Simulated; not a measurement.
# Forms of SiC4: one energy to predict

Method: DFT PBE, scalar-relativistic, plane waves, PAW. Settings: cutoff 420 eV, Γ-centred meshes spaced at most about 0.3 Å⁻¹, and about 0.25 Å⁻¹ or finer for metals (2π included), Gaussian smearing. No spin polarisation.

These are static total energies at zero pressure. Rows are sorted by volume; energies count from the lowest form computed. Coordination counts C atoms around Si (those within 1.25 times the shortest such distance or 1.15 times the sum of covalent radii, 1.27 where that leaves under three; a plus sign parts nearer from farther groups; the shortest distance is added where it exceeds 1.18 times the sum of covalent radii; a slash parts the counts of unlike sites). The table shows 6 of 16 forms computed.

| row | form | source | atoms | coordination | V (Å³/atom) | gap on mesh (eV) | ΔE (meV/atom) |
| --- | --- | --- | --- | --- | --- | --- | --- |
| 1 | P-3m1 | invented | 5 | Si 6 | 7.4 | 0 | 552 |
| 2 | Pmna | invented | 10 | Si 4 | 8.4 | 0.37 | ? |
| 3 | P1 | invented | 10 | Si 4/4+1 | 8.7 | 1.30 | 713 |
| 4 | P-1 | invented | 10 | Si 4+1 | 11.4 | 0.35 | 394 |
| 5 | P6_3/mmc | invented | 10 | Si 26 from 4.5 Å | 14.1 | 0 | 0 |
| 6 | P4mm | invented | 5 | Si 4 | 14.2 | 0 | 653 |

The cell of row 2:

```
Si C
1.0
     5.65430    0.00000    0.00000
     0.00000    3.78683    0.00000
     0.00000    0.00000    3.91983
Si C
2 8
Direct
  0.50000 0.00000 0.50000
  0.00000 0.00000 0.00000
  0.87716 0.50000 0.50000
  0.62284 0.50000 0.00000
  0.75000 0.72552 0.75000
  0.75000 0.27448 0.25000
  0.25000 0.27448 0.25000
  0.25000 0.72552 0.75000
  0.37716 0.50000 0.00000
  0.12284 0.50000 0.50000
```

Q: Estimate the missing energy, and say where the row ranks.

A: 0.38 eV/atom, which puts it above row 5 and below row 4. Counting C atoms around Si, row 2 has Si 4 and the lowest form (row 5) has Si 26 from 4.5 Å. Row 2 holds C–C nets (shortest 1.39 Å); the lowest form (row 5) holds Si–Si nets (shortest 2.47 Å) and C–C nets (shortest 1.43 Å).

An observed structure of this formula, if there is one, may be missing.

Weakly bound directions are ill-defined at this level, which has no dispersion term (P6_3/mmc, P4mm), and this can change margins and order among such cells. Kohn–Sham gaps at this level usually fall short of measured ones. Even the lowest of the cells shown lies +0.19 eV/atom against the elements. Cells relaxed within their symmetry can be saddle points. Some structure types and database cells were kept out of the candidates from the start, so a known form may be missing.

The lowest form avoids Si–C bonding altogether: it keeps carbon in graphene-like sheets, whose strong σ and delocalised π bonding probably outweighs the cost of confining silicon to layers instead of its tetrahedral network. It is closer to segregated elements than to a carbide, and since silicon and carbon are known to form stable tetrahedral SiC, a mixture of SiC and graphite should lie lower still.

Coordination number alone doesn't explain the order, as rows 2 and 6 both have Si 4 but differ widely in energy. In row 2 the label also hides an unusual geometry: the four carbons lie in a plane with silicon, nearly at the corners of a square, which is unfavourable for sp³ bonding. The carbon net partly compensates, with short, ethylene-like C=C pairs of 1.39 Å joined through four-coordinate carbon. This suggests a balance between strained silicon and well-bonded carbon. The estimated 0.38 eV/atom is too close to row 4 for their order to carry chemical meaning.
